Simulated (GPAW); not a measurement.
TaN in GPAW: convergence with plane-wave cutoff (eV)

Input of the first run (plane-wave cutoff (eV) 300); the others differ in this setting and in those tied to it:

File run.py:

```python
from ase.dft.bandgap import bandgap
from ase.io import read, write
from ase.units import GPa
from gpaw import GPAW, PW

atoms = read('POSCAR')

calc = GPAW(mode=PW(300),
            xc='MGGA_X_R2SCAN+MGGA_C_R2SCAN',
            kpts={'size': (5, 5, 4), 'gamma': True},
            occupations={'name': 'fermi-dirac', 'width': 0.05},
            nbands=34,
            convergence={'density': 1e-05, 'energy': 1e-05},
            maxiter=100,
            txt='gpaw.txt')
atoms.calc = calc
energy = atoms.get_potential_energy()
forces = atoms.get_forces()
stress = atoms.get_stress()
calc.write('gs.gpw')
write('result.traj', atoms)
print(f'Energy: {energy:.6f} eV')
print('Forces (eV/A):')
print(forces.round(4))
print('Stress (GPa):', (stress / GPa).round(3))
print('Fermi level:', round(calc.get_fermi_level(), 4), 'eV')
print(f'Gap: {bandgap(calc)[0]:.4f} eV, direct: {bandgap(calc, direct=True)[0]:.4f} eV')
```

Contents of POSCAR:

```
TaN
1.0
    3.3991219400      0.0000000000      0.0000000000
    0.0000000000      3.3991219400      0.0000000000
    0.0000000000      0.0000000000      4.9769636900
Ta N
2 2
Direct
    0.0000000000      0.0000000000      0.0000000000
    0.5000000000      0.5000000000      0.0000000000
    0.5000000000      0.0000000000      0.2670000000
    0.0000000000      0.5000000000      0.7330000000
```

Potentials or basis: GPAW PAW data sets (gpaw-data 1.2.1), pw.

Command:

```sh
$ OMP_NUM_THREADS=1 python run.py
```

The cell was built by a generator and needn't be a form met in nature.

Hardware: 1 thread of Arm Neoverse V1 (shared host).

Task: The values tried are 300, 350, 400, 500, 600, 700, 800, 1000, 1200, loosest first. From which on does the largest force stay within 0.005 eV/Å of the tightest run that finished?

Result: From 800 on.

| plane-wave cutoff (eV) | energy less the tightest run, at zero smearing (meV/atom) | pressure (GPa) | largest force (eV/Å) | SCF cycles | CPU time (s) | peak memory (GiB) |
| --- | --- | --- | --- | --- | --- | --- |
| 300 | 2479.38 | -15.15 | 2.551 | 11 | 22 | 0.26 |
| 350 | 1499.66 | -3.69 | 2.840 | 11 | 30 | 0.27 |
| 400 | 873.24 | 7.27 | 2.927 | 11 | 33 | 0.27 |
| 500 | 280.13 | 22.43 | 3.286 | 11 | 56 | 0.28 |
| 600 | 80.63 | 29.82 | 3.274 | 11 | 58 | 0.3 |
| 700 | 20.91 | 32.86 | 3.262 | 11 | 79 | 0.31 |
| 800 | 5.52 | 33.88 | 3.283 | 11 | 110 | 0.33 |
| 1000 | 0.88 | 34.26 | 3.282 | 10 | 110 | 0.36 |
| 1200 | 0.00 | 34.27 | 3.281 | 11 | 170 | 0.4 |

Against the tightest run, the energy stays within 1 meV/atom from 1000 on; the pressure stays within 0.1 GPa from 1000 on. The tightest run that finished is the yardstick and may itself not be fully converged.

Caveat, for the tightest run too: the k mesh is coarse (spacing up to 0.37 Å⁻¹), so the values aren't converged; the pressure on the cell as given is tens of GPa; the PAW data sets were made with another functional, which shifts forces and pressure a little. Spin-orbit coupling is left out, which matters for the levels of Ta.
